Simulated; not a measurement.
Computed with an electronic-structure code, DFT PBE, scalar-relativistic, plane waves, PAW. All cells share a 420 eV cutoff and Γ-centred k meshes spaced at most about 0.3 Å⁻¹ (about 0.25 or finer for metals, 2π included). No spin polarisation.

Each guess is relaxed in cell and atoms at zero pressure, on a coarse mesh first where it starts far from rest and then on a converged one. The steps can't lower the symmetry of the start, but it can rise. Energies are static (0 K, no zero-point motion).

Two unrelaxed guesses for GaB2As2:

Guess 1.

```cif
data_structure
_symmetry_space_group_name_H-M 'P-4m2'
_symmetry_Int_Tables_number 115
_cell_length_a 3.4739
_cell_length_b 3.4739
_cell_length_c 6.8727
_cell_angle_alpha 90.000
_cell_angle_beta 90.000
_cell_angle_gamma 90.000
_cell_volume 82.94
loop_
_atom_site_label
_atom_site_type_symbol
_atom_site_symmetry_multiplicity
_atom_site_Wyckoff_symbol
_atom_site_fract_x
_atom_site_fract_y
_atom_site_fract_z
_atom_site_occupancy
Ga1 Ga 1 a 0.00000 0.00000 0.00000 1
B1 B 2 g 0.00000 0.50000 0.51969 1
As1 As 2 f 0.50000 0.50000 0.20714 1
```

Guess 2.

```cif
data_structure
_symmetry_space_group_name_H-M 'P-4m2'
_symmetry_Int_Tables_number 115
_cell_length_a 4.3357
_cell_length_b 4.3357
_cell_length_c 4.8415
_cell_angle_alpha 90.000
_cell_angle_beta 90.000
_cell_angle_gamma 90.000
_cell_volume 91.01
loop_
_atom_site_label
_atom_site_type_symbol
_atom_site_symmetry_multiplicity
_atom_site_Wyckoff_symbol
_atom_site_fract_x
_atom_site_fract_y
_atom_site_fract_z
_atom_site_occupancy
Ga1 Ga 1 d 0.00000 0.00000 0.50000 1
B1 B 2 g 0.00000 0.50000 0.10071 1
As1 As 2 g 0.00000 0.50000 0.56957 1
```

Question: Do they relax into the same structure? If not, which is lower?

Answer: No. Guess 1 ends lower, by 0.32 eV/atom. Guess 1: P-4m2 at 16.6 Å³/atom → P4/mmm at 15.3 Å³/atom; Guess 2: P-4m2 at 18.2 Å³/atom → P4/mmm at 15.8 Å³/atom. The shortest distance is 2.07 Å (B–B) in the end of guess 1 and 2.09 Å (Ga–B) in the end of guess 2. End of guess 1. Conventional cell: a = 2.928 Å, c = 8.917 Å. Ga has 4 Ga at 2.93 Å and 8 As at 3.42 Å; around B lie 4 B at 2.07 Å and 4 As at 2.27 Å; around As lie 4 B at 2.27 Å, 4 As at 2.93 Å and 4 Ga at 3.42 Å. End of guess 2. Conventional cell: a = 4.171 Å, c = 4.540 Å. Ga is surrounded by 4 B at 2.09 Å; around B lie 2 Ga at 2.09 Å and 2 As at 2.27 Å; As is surrounded by 2 B at 2.27 Å.

Ends held by symmetry can be saddle points. Neither end is the lowest form computed: that has space group P-3m1 (No. 164) and lies 0.30 eV/atom below the better end. Even the lowest of the cells shown lies +0.68 eV/atom against the elements. Weakly bound directions are ill-defined at this level, which has no dispersion term (P4/mmm at 15.3 Å³/atom), and this can change margins and order among such cells. In P4/mmm at 15.3 Å³/atom, P4/mmm at 15.8 Å³/atom an odd number of electrons in the primitive cell allows no gap without spin; a larger cell or a magnetic state could open one. Some structure types and database cells were kept out of the candidates from the start, so a known form may be missing.
